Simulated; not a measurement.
## Energy ranking of CoW₂ structures

The calculation used DFT PBE, scalar-relativistic, plane waves, PAW. All cells share a 420 eV cutoff and Γ-centred k meshes spaced at most about 0.3 Å⁻¹ (about 0.25 or finer for metals, 2π included). Spin is collinear in cells that carry moments; the others ran without spin or lost their moments.

Energies over the elements count from the elements' standard structures at the same level, with no fitted energy shifts.

Temperature and zero-point effects are left out. The comparison covers the computed candidates alone. Spin–orbit coupling, which can matter for W, is left out. A magnetic state wasn't ruled out in cells without spin, among them P6/mmm. The magnetic state reached may not be the lowest.

Invented guesses were relaxed alike, and ends that match in structure, energy and magnetic state were merged. ΔE counts from the first row. Coordination counts all near atoms (those within 1.25 times the shortest distance at each site). The ends were matched against large subsets of the Crystallography Open Database and the Materials Project, so a missing match doesn't prove that a structure is unreported.

| # | reached from | type and space group | atoms | Å³/atom | coordination | ΔE (meV/atom) | gap on mesh (eV) | moments | in databases |
| --- | --- | --- | --- | --- | --- | --- | --- | --- | --- |
| 1 | Co and W ordered on hcp sites | 2H molybdenite, P6_3/mmc (No. 194) | 6 | 14.5 | Co 12, W 12 | 0 | 0.00 | parallel, 0.4 μB | no match |
| 2 | Co and W ordered on fcc sites | P-3m1 (No. 164) | 3 | 14.6 | Co 12, W 12 | 26 | 0.00 | parallel, 0.9 μB | no match |
| 3 | AlB2 type (P6/mmm) | P6/mmm (No. 191) | 3 | 14.9 | Co 14, W 11 | 312 | 0.00 | none | no match |

The lowest: Space group P6_3/mmc (No. 194), hexagonal, a = 2.752 Å, c = 13.272 Å. Co has 6 W at 2.62 Å and 6 Co at 2.75 Å; W has 3 Co at 2.62 Å, 6 W at 2.75 Å and 3 W at 2.94 Å. Its energy over the elements is +0.30 eV/atom. A positive value: parting into the elements would lower its energy. An observed structure of this formula, if there is one, may be missing.

```xyz
6
Lattice="2.7522 0.0000 0.0000 -1.3761 2.3835 0.0000 0.0000 0.0000 13.2719" Properties=species:S:1:pos:R:3 pbc="T T T"
Co    0.0000    1.5890    3.3180
Co    1.3761    0.7945    9.9539
W     0.0000    1.5890   12.0364
W     0.0000    1.5890    7.8715
W     1.3761    0.7945    1.2355
W     1.3761    0.7945    5.4004
```

The second: Space group P-3m1 (No. 164), trigonal, a = 2.740 Å, c = 6.742 Å. Around Co lie 6 W at 2.65 Å and 6 Co at 2.74 Å; W is surrounded by 3 Co at 2.65 Å, 6 W at 2.74 Å and 3 W at 2.95 Å. Counting all near atoms, the first and the second both have Co 12, W 12. Cells relaxed within their symmetry can be saddle points.

```
Co W
1.0
     2.74030    0.00000    0.00000
    -1.37015    2.37317    0.00000
     0.00000    0.00000    6.74241
Co W
1 2
Direct
  0.00000 0.00000 0.00000
  0.33333 0.66667 0.68497
  0.66667 0.33333 0.31503
```

Some structure types and database cells were kept out of the candidates from the start, so a known form may be missing.
